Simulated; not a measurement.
**Cu2Si, relaxed**

The start is Cu2Si, derived from a known structure by a point defect. Where does it settle when we relax cell and atoms, and what is it like there?

Computed, not measured: unnamed code, DFT, PBE, with U_eff = 5.5 eV on Cu d, collinear spin, plane waves, PAW.

## (1) The cell

Cell: a = 3.791 Å, b = 3.775 Å, c = 3.789 Å, α = 116.99°, β = 117.18°, γ = 95.14°. First neighbours, in Å: Cu1: 4 Cu at 2.29 to 2.41, 4 Si at 2.30 to 2.39; Cu2: 4 Cu at 2.29 to 2.41, 6 Si at 2.55 to 2.91; Si3: 10 Cu at 2.30 to 2.91.

Its coordinates follow in the input file.

It starts from an earlier solution of the starting cell (checkpoint.read).

## (2) Relaxing

Input file input.yaml:

```yaml
crystal:
  lattice:
    - [-1.980252, 1.975858, 2.558122]
    - [1.970064, -1.971451, 2.546575]
    - [1.98281, 1.974009, -2.554635]
  atoms:
    - { symbol: Cu, position: [0.002372, 0.997025, 0.007966], spin: 1.0 }
    - { symbol: Cu, position: [0.750051, 0.241812, 0.48423], spin: 1.0 }
    - { symbol: Si, position: [0.269651, 0.761295, 0.524745] }
kpoints:
  mp_grid: { grid: [6, 6, 6], shift: [0.5, 0.5, 0.0] }
magnetization:
  spin_polarized: true
scf:
  occupations: { method: gaussian, width: 0.0114 }
  lower_state_search: "off"
hamiltonian:
  pseudopotentials: { kind: paw }
  xc: pbe
  hubbard:
    sites: [{ species: Cu, l: d, u_eff: 5.5 }]
    projectors: all-electron-ortho-atomic
basis:
  ecutwfc: 420
  fft_grid_basis: typed
relax:
  max_steps: 80
  cell: { p_target: 0.0 }
  f_tol: 0.03
output:
  forces: true
  stress: true
  eigenvalues: true
  bader: true
  populations: true
  elf: true
  write_potential: true
  volumetric_format: npy
  dos:
    e_range: [-12, 8]
    de: 0.05
    projected: { site_lists: { Cu: [Cu], Si: [Si] } }
checkpoint:
  read: saved_state
```

The run is started by

```bash
$ dft run input.yaml --threads 2 --pin off --max-ram 4096MiB --backend cpu --events-out ev --progress --plain --runs-dir out
```

Log (excerpt; [...] marks lines left out):

```text
Warning: checkpoint.read: basis.xc_grid differs: saved 1, current 2 (points along each axis for each point of the dense box; where the key is left out runs that use forces, runs that use the stress, dielectric runs by a finite field, finite-displacement phonons, runs of [...]
Warning: RAYON_NUM_THREADS=2 ignored (pool sized by the plan → 2); use --threads N
Cu: projections on atomic orbitals take those of the free atom [Ne] 3s2 3p6 3d10 4s1, of charge +0.00 (hamiltonian.pseudopotentials.projection_atoms); the dataset's partial waves leave at most 2.0e-6 of an orbital's norm unspanned inside its sphere
Si: projections on atomic orbitals take those of the free atom [Ne] 3s2 3p2, of charge +0.00 (hamiltonian.pseudopotentials.projection_atoms); the dataset's partial waves leave at most 6.1e-8 of an orbital's norm unspanned inside its sphere
[...]
Pseudopotentials: kind: paw
Pseudopotential: Cu, paw, valence charge 19, recommended cutoff 420 eV (normal), Cu.paw
Pseudopotential: Si, paw, valence charge 4, recommended cutoff 420 eV (normal), Si.paw
Functional definition: PBE
[...]
Crystal: 3 atoms, lattice volume = 39.850 Å³
Basis set: ecut = 420 eV, 799 PW (Γ), exchange–correlation on 54×54×54 points (8 copies of the dense FFT grid, shifted against one another)
Bands: 27, of which v1, the nominal top of the filled ones, is band 21 counted from 1 (20 counted from 0)
Symmetry: 1 space group operations
Space group: P1 (ITA 1), of the structure as read, at distance tolerance 3.4e-5 Å
Magnetic group: BNS 1.1 (UNI 1), of the structure as read, at distance tolerance 3.4e-5 Å
k-points: 108 of 216 (time reversal used)
[...]
Starting moments: Σ|m| = 2 μB on 2 of 3 sites; this step starts from the density that it was given
[...]
SCF iter   1: F=—  HF=-13884.108119 eV  |F-HF|=—  |Δ(HF+E_count)|=         —  Δρ=9.71e-3 (↑9.71e-3 ↓6.52e-3)  dr2=1.51e-3  dr2_m=2.36e-2  M=-0.005 μB ∫|m|=0.014 μB  β_m=0.30  ethr=4.16e-6  ⟨swp⟩=2.0  Hψ=34869  notcnv=0
[...]
spin-set hold released at iteration 7 (site moments contracting): the magnetisation degrees of freedom join the quasi-Newton model from the next iteration; the mixer history was flushed
[...]
WARN: the starting moments were not kept: the SCF closed with an absolute magnetisation of 8.8e-6 μB, where they sum to 2 μB in size (2 sites). That is at most 0.1 of that sum. Measured as dr2_m measures the in/out step, that magnetisation stands 8.9e-12 eV from none, at or under the [...]
relax step   1: F+E_penalty+E_count = -13884.31932850 eV  Δ(F+E_penalty+E_count) = +0.000e0 eV  max|allowed force component| = 4.186e-1 eV/Å  Δτ_max = 0.0000 Å  P = +11.758 GPa  Ω = 39.850 Å³  (14 SCF iters, dr2 threshold 1.00e-7 eV, accepted)
[...]
relax step   2: F+E_penalty+E_count = -13884.42043567 eV  Δ(F+E_penalty+E_count) = -1.011e-1 eV  max|allowed force component| = 2.616e-1 eV/Å  Δτ_max = 0.0075 Å  P = +5.729 GPa  Ω = 41.498 Å³  energy of the carried Pulay correction = -9.626e-4 eV  (11 SCF iters, dr2 threshold 3.00e-7 eV, accepted)
[...]
SCF iter   4: F=—  HF=-13884.470957 eV  |F-HF|=—  |Δ(HF+E_count)|=   3.41e-3  Δρ=9.24e-4 (↑8.70e-4 ↓9.24e-4)  dr2=7.86e-4  dr2_m=6.27e-5  M=-0.000 μB ∫|m|=0.002 μB  β_m=0.38  ethr=7.36e-6  ⟨swp⟩=2.1  Hψ=9751  notcnv=0  defer=304
```

## (3) The output, continued

The log, continued:

```text
SCF iter   5: F=—  HF=-13884.470862 eV  |F-HF|=—  |Δ(HF+E_count)|=   9.52e-5  Δρ=4.52e-4 (↑3.90e-4 ↓4.52e-4)  dr2=1.50e-4  dr2_m=2.58e-5  M=0.000 μB ∫|m|=0.001 μB  β_m=0.41  ethr=1.87e-6  ⟨swp⟩=2.0  Hψ=9104  notcnv=0  defer=304
SCF iter   6: F=—  HF=-13884.470848 eV  |F-HF|=—  |Δ(HF+E_count)|=   1.46e-5  Δρ=1.26e-4 (↑1.11e-4 ↓1.26e-4)  dr2=8.38e-6  dr2_m=2.71e-6  M=0.000 μB ∫|m|=0.001 μB  β_m=0.56  ethr=3.58e-7  ⟨swp⟩=2.5  Hψ=8255  notcnv=0  defer=304
iter 7 did not close the SCF: its close was put off for a magnetic moment that had not settled (scf_convergence_deferred on its scf_iter line)
SCF iter   7: F=-13884.470850 eV  HF=-13884.470850 eV  |F-HF|=1.75e-9  |Δ(HF+E_count)|=   1.99e-6  Δρ=2.79e-5 (↑2.79e-5 ↓1.93e-5)  dr2=2.94e-7  dr2_m=1.06e-7  M=0.000 μB ∫|m|=0.000 μB  β_m=0.73  ethr=7.14e-10  ⟨swp⟩=11.7  Hψ=47811  notcnv=0
iter 8 did not close the SCF: its close was put off for a magnetic moment that had not settled (scf_convergence_deferred on its scf_iter line)
SCF iter   8: F=-13884.470850 eV  HF=-13884.470850 eV  |F-HF|=3.55e-9  |Δ(HF+E_count)|=   1.31e-7  Δρ=3.37e-6 (↑3.37e-6 ↓3.01e-6)  dr2=9.96e-10  dr2_m=3.78e-9  M=0.000 μB ∫|m|=0.000 μB  β_m=0.82  ethr=7.00e-10  ⟨swp⟩=6.5  Hψ=38094  notcnv=0
iter 9 did not close the SCF: its close was put off for a magnetic moment that had not settled (scf_convergence_deferred on its scf_iter line)
SCF iter   9: F=-13884.470850 eV  HF=-13884.470850 eV  |F-HF|=3.11e-10  |Δ(HF+E_count)|=   5.56e-9  Δρ=1.23e-6 (↑4.74e-7 ↓1.23e-6)  dr2=4.74e-10  dr2_m=1.75e-10  M=0.000 μB ∫|m|=0.000 μB  β_m=0.84  ethr=2.37e-12  ⟨swp⟩=4.9  Hψ=34783  notcnv=0
SCF iter  10: F=-13884.470850 eV  HF=-13884.470850 eV  |F-HF|=2.55e-11  |Δ(HF+E_count)|=  1.35e-10  Δρ=1.67e-7 (↑1.63e-7 ↓1.67e-7)  dr2=3.06e-11  dr2_m=5.15e-12  M=0.000 μB ∫|m|=0.000 μB  ethr=1.13e-12  ⟨swp⟩=5.0  Hψ=32091  notcnv=0
the starting moments were not kept: the SCF closed with an absolute magnetisation of 2.2e-6 μB, where they sum to 2 μB in size (2 sites). That is at most 0.1 of that sum. Measured as dr2_m measures the in/out step, that magnetisation stands 8.8e-13 eV from none, at or under the dr2_threshold of 3.0e-7 eV: it is no larger than a step whose dr2_m would equal this threshold.
SCF 3 converged in 10 iterations: F = -13884.470850 eV  dr2 = 3.06e-11
relax step   3: F+E_penalty+E_count = -13884.47084971 eV  Δ(F+E_penalty+E_count) = -5.041e-2 eV  max|allowed force component| = 1.464e-2 eV/Å  Δτ_max = 0.0209 Å  P = +0.074 GPa  Ω = 43.456 Å³  energy of the carried Pulay correction = -2.057e-3 eV  (10 SCF iters, dr2 threshold 3.00e-7 eV, accepted)
[... 1 line left out ...]
relax step   4: F+E_penalty+E_count = -13884.47426902 eV  Δ(F+E_penalty+E_count) = -3.419e-3 eV  max|allowed force component| = 2.591e-2 eV/Å  Δτ_max = 0.0347 Å  P = +0.047 GPa  Ω = 43.444 Å³  energy of the carried Pulay correction = -2.051e-3 eV  (13 SCF iters, dr2 threshold 3.00e-7 eV, accepted)
relax step   5: F+E_penalty+E_count = -13884.48301123 eV  Δ(F+E_penalty+E_count) = -8.742e-3 eV  max|allowed force component| = 4.063e-2 eV/Å  Δτ_max = 0.0598 Å  P = -0.335 GPa  Ω = 43.399 Å³  energy of the carried Pulay correction = -2.026e-3 eV  (15 SCF iters, dr2 threshold 3.00e-7 eV, accepted)
relax step   6: F+E_penalty+E_count = -13884.54877695 eV  Δ(F+E_penalty+E_count) = -6.577e-2 eV  max|allowed force component| = 9.489e-2 eV/Å  Δτ_max = 0.0672 Å  P = -1.118 GPa  Ω = 43.042 Å³  energy of the carried Pulay correction = -1.830e-3 eV  (10 SCF iters, dr2 threshold 3.00e-7 eV, accepted)
relax step   7: F+E_penalty+E_count = -13884.61605648 eV  Δ(F+E_penalty+E_count) = -6.728e-2 eV  max|allowed force component| = 1.168e-1 eV/Å  Δτ_max = 0.0565 Å  P = -1.650 GPa  Ω = 42.259 Å³  energy of the carried Pulay correction = -1.394e-3 eV  (11 SCF iters, dr2 threshold 3.00e-7 eV, accepted)
relax step   8: F+E_penalty+E_count = -13884.66270189 eV  Δ(F+E_penalty+E_count) = -4.665e-2 eV  max|allowed force component| = 9.958e-2 eV/Å  Δτ_max = 0.0120 Å  P = -0.238 GPa  Ω = 40.960 Å³  energy of the carried Pulay correction = -6.527e-4 eV  (12 SCF iters, dr2 threshold 3.00e-7 eV, accepted)
relax step   9: F+E_penalty+E_count = -13884.71784964 eV  Δ(F+E_penalty+E_count) = -5.515e-2 eV  max|allowed force component| = 5.188e-2 eV/Å  Δτ_max = 0.0335 Å  P = +0.805 GPa  Ω = 39.637 Å³  energy of the carried Pulay correction = +1.277e-4 eV  (10 SCF iters, dr2 threshold 3.00e-7 eV, accepted)
relax step  10: F+E_penalty+E_count = -13884.75352881 eV  Δ(F+E_penalty+E_count) = -3.568e-2 eV  max|allowed force component| = 8.715e-2 eV/Å  Δτ_max = 0.0152 Å  P = +0.931 GPa  Ω = 38.434 Å³  energy of the carried Pulay correction = +8.599e-4 eV  (10 SCF iters, dr2 threshold 3.00e-7 eV, accepted)
relax step  11: F+E_penalty+E_count = -13884.70815553 eV  Δ(F+E_penalty+E_count) = +4.537e-2 eV  max|allowed force component| = 4.481e-2 eV/Å  Δτ_max = 0.0439 Å  P = +1.557 GPa  Ω = 37.408 Å³  energy of the carried Pulay correction = +1.502e-3 eV  (10 SCF iters, dr2 threshold 3.00e-7 eV, rejected (line search))
relax step  12: F+E_penalty+E_count = -13884.76242603 eV  Δ(F+E_penalty+E_count) = -8.897e-3 eV  max|allowed force component| = 3.126e-2 eV/Å  Δτ_max = 0.0217 Å  P = -1.591 GPa  Ω = 38.909 Å³  energy of the carried Pulay correction = +5.682e-4 eV  (13 SCF iters, accepted)
relax step  13: F+E_penalty+E_count = -13884.76519556 eV  Δ(F+E_penalty+E_count) = -2.770e-3 eV  max|allowed force component| = 4.290e-2 eV/Å  Δτ_max = 0.0127 Å  P = -0.238 GPa  Ω = 38.453 Å³  energy of the carried Pulay correction = +8.484e-4 eV  (9 SCF iters, dr2 threshold 3.00e-7 eV, accepted)
relax step  14: F+E_penalty+E_count = -13884.76562837 eV  Δ(F+E_penalty+E_count) = -4.328e-4 eV  max|allowed force component| = 7.077e-3 eV/Å  Δτ_max = 0.0088 Å  P = +0.197 GPa  Ω = 38.466 Å³  energy of the carried Pulay correction = +8.401e-4 eV  (9 SCF iters, dr2 threshold 3.00e-7 eV, accepted)
relax step  15: F+E_penalty+E_count = -13884.76613317 eV  Δ(F+E_penalty+E_count) = -5.048e-4 eV  max|allowed force component| = 5.075e-3 eV/Å  Δτ_max = 0.0026 Å  P = -0.111 GPa  Ω = 38.464 Å³  energy of the carried Pulay correction = +8.416e-4 eV  (8 SCF iters, dr2 threshold 3.00e-7 eV, accepted)
relax step  16: F+E_penalty+E_count = -13884.76620493 eV  Δ(F+E_penalty+E_count) = -7.177e-5 eV  max|allowed force component| = 2.892e-3 eV/Å  Δτ_max = 0.0067 Å  P = +0.005 GPa  Ω = 38.450 Å³  energy of the carried Pulay correction = +8.500e-4 eV  (8 SCF iters, dr2 threshold 1.53e-7 eV, accepted)
relax step  17: F+E_penalty+E_count = -13884.76623793 eV  Δ(F+E_penalty+E_count) = -3.299e-5 eV  max|allowed force component| = 1.075e-3 eV/Å  Δτ_max = 0.0050 Å  P = -0.002 GPa  Ω = 38.452 Å³  energy of the carried Pulay correction = +8.488e-4 eV  (8 SCF iters, accepted)
relax step  18: F+E_penalty+E_count = -13884.84921054 eV  Δ(F+E_penalty+E_count) = -8.297e-2 eV  max|allowed force component| = 6.559e-3 eV/Å  Δτ_max = 0.0000 Å  P = +3.486 GPa  Ω = 38.452 Å³  stress off target by 7.63e0 GPa  SCF on the basis re-selected at this cell (its energy is not comparable with the rows above)  (9 SCF iters)
relax step  19: F+E_penalty+E_count = -13884.88346594 eV  Δ(F+E_penalty+E_count) = -3.426e-2 eV  max|allowed force component| = 2.347e-2 eV/Å  Δτ_max = 0.0064 Å  P = +1.292 GPa  Ω = 39.006 Å³  energy of the carried Pulay correction = -3.890e-4 eV  (9 SCF iters, dr2 threshold 3.00e-7 eV, accepted)
relax step  20: F+E_penalty+E_count = -13884.89474270 eV  Δ(F+E_penalty+E_count) = -1.128e-2 eV  max|allowed force component| = 5.387e-2 eV/Å  Δτ_max = 0.0139 Å  P = +0.684 GPa  Ω = 39.116 Å³  energy of the carried Pulay correction = -5.638e-4 eV  (9 SCF iters, dr2 threshold 3.00e-7 eV, accepted)
relax step  21: F+E_penalty+E_count = -13884.90354860 eV  Δ(F+E_penalty+E_count) = -8.806e-3 eV  max|allowed force component| = 3.594e-2 eV/Å  Δτ_max = 0.0221 Å  P = +0.070 GPa  Ω = 39.337 Å³  energy of the carried Pulay correction = -6.605e-4 eV  (9 SCF iters, dr2 threshold 3.00e-7 eV, accepted)
relax step  22: F+E_penalty+E_count = -13884.90480564 eV  Δ(F+E_penalty+E_count) = -1.257e-3 eV  max|allowed force component| = 1.035e-2 eV/Å  Δτ_max = 0.0373 Å  P = -0.027 GPa  Ω = 39.362 Å³  energy of the carried Pulay correction = -6.710e-4 eV  (9 SCF iters, dr2 threshold 3.00e-7 eV, accepted)
relax step  23: F+E_penalty+E_count = -13884.90515912 eV  Δ(F+E_penalty+E_count) = -3.535e-4 eV  max|allowed force component| = 2.022e-3 eV/Å  Δτ_max = 0.0038 Å  P = +0.001 GPa  Ω = 39.353 Å³  energy of the carried Pulay correction = -6.671e-4 eV  (8 SCF iters, dr2 threshold 3.00e-7 eV, accepted)
[... 13 lines left out ...]
relax step  24: F+E_penalty+E_count = -13884.90575033 eV  Δ(F+E_penalty+E_count) = -5.912e-4 eV  max|allowed force component| = 2.177e-3 eV/Å  Δτ_max = 0.0000 Å  P = +0.005 GPa  Ω = 39.353 Å³  stress off target by 4.56e-2 GPa  SCF on the basis re-selected at this cell (its energy is not comparable with the rows above)  (8 SCF iters)
basis re-selected at this cell: Δ(F+E_penalty+E_count) = -5.912e-4 eV, ΔP = +0.004 GPa vs the last step (what re-selecting the basis moved, of the pressure what is left beyond the Pulay correction that the steps carried, after the strain that the cell walked since its last selection, with what the two solves' SCF thresholds leave and, on support functions, any second-order correction that the steps lacked; it is no measure of the basis error at this ecutwfc). The dense FFT grid was sized anew with the basis: this SCF ran on 30×18×30 points, the steps before it on 30×20×30, so part of this shift can come from that change (see relax.cell in the input reference). This SCF's stress stands 4.56e-2 GPa from its target on what of the cell is left free (relax.cell.stress_tol is 5.00e-2 GPa) and its largest allowed force component is 2.18e-3 eV/Å (relax.f_tol is 3.00e-2 eV/Å): within both
SCF converged after 8 iterations
Magnetization: 0.0000 μB (21.0000 up, 21.0000 down)
Absolute magnetization: 0.0000 μB (∫|ρ↑−ρ↓|, with the PAW one-centre terms)
Spin contamination: 0.0000 ħ² per cell (⟨S²⟩ above its minimum at these occupations)
Per-site moments (μB) at R_I (Å): [(-4.048851316495526e-10, 1.0209810716795649), (-3.3049179387406873e-10, 1.0265094739806377), (-1.2487572012680255e-10, 1.0209810716795649)]
Free energy (F): -13884.905750 eV
Harris-Foulkes:  -13884.905750 eV  (|F-HF|=7.28e-12)
Internal energy: -13884.905750 eV  (E = F + TS)
E sigma→0 (E₀):  -13884.905750 eV
Fermi energy:    13.883426 eV
--- Per-component energies (eV) ---
  E_band       = -834.082461
  E_kinetic    = 642.498489
  E_local      = -9940.692457  (includes V_loc(G=0)·N_el)
  E_nonlocal   = 819.056184
  E_hartree    = 4451.540763
  E_xc         = -233.787919
  E_vxc        = -277.270573  (∫ρ·V_xc dr)
  E_hubbard    = 0.935402  (on-site DFT+U / exact-exchange correction)
  E_vhub       = -52.174999  (the Hubbard potential's part of the band-sum identity)
  E_paw        = -3850.468366  (= ΣΔE_a)
  E_vpaw       = -928.581290  (= ΣTr[D̂ρ^β])
  E_aug_tail   = 0.000564  (compensation charges beyond the density's cutoff)
  E_ewald      = -5773.988411
  E_smearing   = -0.000000  (= −TS)
  E_closure    = -0.000000  (closes the sum)
  Σ components = -13884.905750   (vs F -13884.905750, Δ=0.00e0)
--- Forces (eV/Å), atoms counted from 1 ---
  atom   1  Cu    -0.00018960    -0.00063572    -0.00014127
  atom   2  Cu     0.00217699    -0.00129116     0.00175031
  atom   3  Si    -0.00198727     0.00192699    -0.00160905
  max |Σ_I F_I| component: 1.17e-7 eV/Å
--- Stress (GPa, compression-positive) ---
       -0.020170      -0.007106      -0.005772
       -0.007106       0.025177      -0.027404
       -0.005772      -0.027404       0.008537
  P = ⅓ Tr σ = 0.0045 GPa (0.045 kbar)
--- Band table (eV; the first three rows and the last of 216) ---
  k-point 0 ↑: bands = ["-98.2658", "-98.1512", "-55.6870", "-55.6811", "-55.6083", "-55.5916", "-55.5225", "-55.5062", "2.2673", "7.3846", "7.6221", "8.0257", "8.0758", "8.3188", "8.7776", "8.8653", "8.9506", "9.4945", "9.6020", "12.9063", "13.5955", "15.1230", "16.2952", "17.5100", "20.4503", "20.6634", "25.6407"]
[... 3 lines left out ...]
Occupation matrices written to <dir>
--- Relaxed structure (22 steps of the walk, 21 accepted, 2 SCFs on fresh bases) ---
  F+E_penalty+E_count = -13884.90575033 eV   max|allowed force component| = 2.177e-3 eV/Å   (the final SCF, on the basis selected at the relaxed cell)
  cell:  # Å, volume = 39.3527 Å³
    - [-2.0667373408804233, 2.0663755639557735, 2.9742534565952905]
    - [1.3402798434523397, -1.33996463779198, 1.8491956917704842]
    - [2.883655635922127, 2.1568517623739494, -2.4112624239525133]
  atoms:
    - { symbol: Cu, position: [0.006213071174681117, 0.9987911095087617, 0.003346524349099084] }
    - { symbol: Cu, position: [0.6968227890953226, 0.1890113354890161, 0.3845418650013772] }
    - { symbol: Si, position: [0.3190381397299965, 0.8123295550022229, 0.6290526106495238] }
--- Löwdin populations: 3 sites ---
  site symbol       q [e]    m [muB]
     0     Cu     18.5399    -0.0000
     1     Cu     18.5143    -0.0000
     2     Si      4.6403     0.0000
  spilling = 0.007273 (of n_electrons = 42.000000)
--- Bader charges: 3 sites ---
  site symbol  charge [e]  shift [e]    m [muB]
     0     Cu     -0.0669     0.0030     0.0000
     1     Cu      0.0108     0.0007     0.0000
     2     Si      0.0561     0.0036     0.0000
  estimated error of the sums over rays = 5.4e-4 e
```

It took 11 min on 2 threads of an x86-64 CPU, shared host; peak memory 0.66 GiB.

Step by step:

| step | energy from step 1 (eV/cell) | largest force component (eV/Å) | pressure (GPa) | volume (Å³) |
| --- | --- | --- | --- | --- |
| 1 | 0.0000 | 0.4186 | 11.76 | 39.85 |
| 2 | -0.1011 | 0.2616 | 5.73 | 41.50 |
| 3 | -0.1515 | 0.0146 | 0.07 | 43.46 |
| 4 | -0.1549 | 0.0259 | 0.05 | 43.44 |
| 5 | -0.1637 | 0.0406 | -0.33 | 43.40 |
| 6 | -0.2294 | 0.0949 | -1.12 | 43.04 |
| 7 | -0.2967 | 0.1168 | -1.65 | 42.26 |
| 8 | -0.3434 | 0.0996 | -0.24 | 40.96 |
| 9 | -0.3985 | 0.0519 | 0.81 | 39.64 |
| 10 | -0.4342 | 0.0872 | 0.93 | 38.43 |
| 11x | -0.3888 | 0.0448 | 1.56 | 37.41 |
| 12 | -0.4431 | 0.0313 | -1.59 | 38.91 |
| 13 | -0.4459 | 0.0429 | -0.24 | 38.45 |
| 14 | -0.4463 | 0.0071 | 0.20 | 38.47 |
| 15 | -0.4468 | 0.0051 | -0.11 | 38.46 |
| 16 | -0.4469 | 0.0029 | 0.00 | 38.45 |
| 17 | -0.4469 | 0.0011 | 0.00 | 38.45 |
| 18 | -0.5299 | 0.0066 | 3.49 | 38.45 |
| 19 | -0.5641 | 0.0235 | 1.29 | 39.01 |
| 20 | -0.5754 | 0.0539 | 0.68 | 39.12 |
| 21 | -0.5842 | 0.0359 | 0.07 | 39.34 |
| 22 | -0.5855 | 0.0104 | -0.03 | 39.36 |
| 23 | -0.5858 | 0.0020 | 0.00 | 39.35 |
| 24 | -0.5864 | 0.0022 | 0.00 | 39.35 |

Step 1 is the start. Steps 18, 24 repeat the geometry before on a plane-wave basis chosen anew for that cell, so the energy can jump there without any move; the table keeps such jumps. 1 step was tried and not accepted (marked x).

| input's cell | before | after | change |
| --- | --- | --- | --- |
| a (Å) | 3.791 | 4.170 | +10.0 % |
| b (Å) | 3.775 | 2.648 | -29.9 % |
| c (Å) | 3.789 | 4.334 | +14.4 % |
| α (°) | 116.99 | 107.67 | -9.31° |
| β (°) | 117.18 | 118.69 | +1.50° |
| γ (°) | 95.14 | 90.20 | -4.94° |
| volume (Å³/atom) | 13.28 | 13.12 | -1.2 % |

The atom that moved most is Si3, by 0.37 Å, apart from the change of the cell.

## (4) Density of states

Counts of states in windows (eV from the Fermi level; tetrahedra), total and projected:

| from | to | total | Cu s | Cu d | Si s | Si p |
| --- | --- | --- | --- | --- | --- | --- |
| -4.5 | -4.0 | 3.55 | 0.03 | 3.41 | 0.03 | 0.08 |
| -4.0 | -3.5 | 1.16 | 0.05 | 0.87 | 0.07 | 0.15 |
| -3.5 | -3.0 | 0.45 | 0.05 | 0.23 | 0.03 | 0.14 |
| -3.0 | -2.5 | 0.50 | 0.06 | 0.19 | 0.03 | 0.21 |
| -2.5 | -2.0 | 0.74 | 0.09 | 0.22 | 0.07 | 0.33 |
| -2.0 | -1.5 | 0.68 | 0.07 | 0.16 | 0.09 | 0.32 |
| -1.5 | -1.0 | 0.41 | 0.05 | 0.08 | 0.04 | 0.21 |
| -1.0 | -0.5 | 0.31 | 0.04 | 0.05 | 0.03 | 0.16 |
| -0.5 | 0.0 | 0.28 | 0.03 | 0.04 | 0.02 | 0.16 |
| 0.0 | 0.5 | 0.28 | 0.03 | 0.03 | 0.01 | 0.17 |
| 0.5 | 1.0 | 0.34 | 0.04 | 0.03 | 0.02 | 0.20 |
| 1.0 | 1.5 | 0.73 | 0.20 | 0.05 | 0.09 | 0.28 |
| 1.5 | 2.0 | 0.45 | 0.11 | 0.03 | 0.04 | 0.20 |
| 2.0 | 2.5 | 0.30 | 0.10 | 0.02 | 0.03 | 0.07 |
| 2.5 | 3.0 | 0.69 | 0.22 | 0.03 | 0.08 | 0.14 |
| 3.0 | 3.5 | 0.49 | 0.16 | 0.02 | 0.04 | 0.10 |

## (5) How the electrons are shared

Gathered by element (positive charge: electrons given up): Löwdin charges also hold the electrons that the projection spills.

| element | atoms | Bader charge (e) | Bader volume (Å³) | Löwdin charge (e) |
| --- | --- | --- | --- | --- |
| Cu | 2 | -0.07 to +0.01 | 12.2 to 12.4 | +0.46 to +0.49 |
| Si | 1 | +0.06 | 14.8 | -0.64 |

The Löwdin projection spills 0.7 % of the electrons and depends on the orbitals chosen; where it disagrees with Bader's partition, neither is an observable.

Occupation eigenvalues of the Hubbard shells:

| atom | shell | spin | eigenvalues |
| --- | --- | --- | --- |
| Cu1 | d | up | 0.97 0.98 0.98 0.99 0.99 |
| Cu1 | d | down | 0.97 0.98 0.98 0.99 0.99 |
| Cu2 | d | up | 0.97 0.98 0.98 0.98 0.99 |
| Cu2 | d | down | 0.97 0.98 0.98 0.98 0.99 |

[end of part 1 of 2]
